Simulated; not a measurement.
The elements of this relaxed trial crystal are hidden behind letters.

```
lattice vectors (Å)
   4.6000    0.0000    0.0000
   0.0000    4.6000    0.0000
   0.0000    0.0000    4.6000
fractional positions
X 0.2500 0.0000 0.5000
X 0.5000 0.7500 0.0000
X 0.7500 0.0000 0.5000
X 0.5000 0.2500 0.0000
X 0.0000 0.5000 0.7500
X 0.0000 0.5000 0.2500
Z 0.0000 0.0000 0.0000
Z 0.5000 0.5000 0.5000
```

The calculation used an electronic-structure code, DFT PBE, scalar-relativistic, plane waves, PAW. The final run on the 8-atom cell used 420 eV, a Γ-centred 8×8×8 mesh, 0.10 eV smearing and no spin polarisation.

```
Space group                              : Pm-3n (No. 223)
Conventional cell                        : a = 4.600 Å
Volume per atom                          : 12.17 Å³
Density                                  : 6.31 g/cm³
Energy over the elements                 : −0.36 eV/atom
Gap on the 8×8×8 mesh of the 8-atom cell : 0 eV (a metal)
```

Energies are uncorrected and count from the elements' standard states at the same level.

**Question.** X is a d-block element of period 4 and Z is a p-block element of period 3. Which elements are they?

**Answer.** X = V, Z = S, so the formula is V3S. Density times volume gives a mean mass of 6.31 × 12.17/1.6605 = 46.2 u per atom, and this set has 46.2 u. Among the elements that the hints allow, noble gases aside, only these give it. V is surrounded by 2 V at 2.30 Å, 4 S at 2.57 Å and 8 V at 2.82 Å; S is surrounded by 12 V at 2.57 Å.

No Hubbard U is applied to the 3d shell of V. Trial moments died out on the coarse mesh, so the last step has no spin; another magnetic start might hold. A structure relaxed within its symmetry needn't be a true minimum.

Wall times with 8 atoms in the input, where recorded: PBE single point, 23 s; PBE cell relaxation (2 runs), 93 s to 2.1 min each. They ran on one thread of Intel Xeon at 2.5 GHz (Skylake/Cascade Lake). Launch command: `dft run input.yaml --threads 1 --pin off --max-ram 2560MiB --backend cpu --events-out ev --progress --plain --runs-dir out`. Each time covers all that its run computed. The hosts were shared with other jobs. The program was a development build.
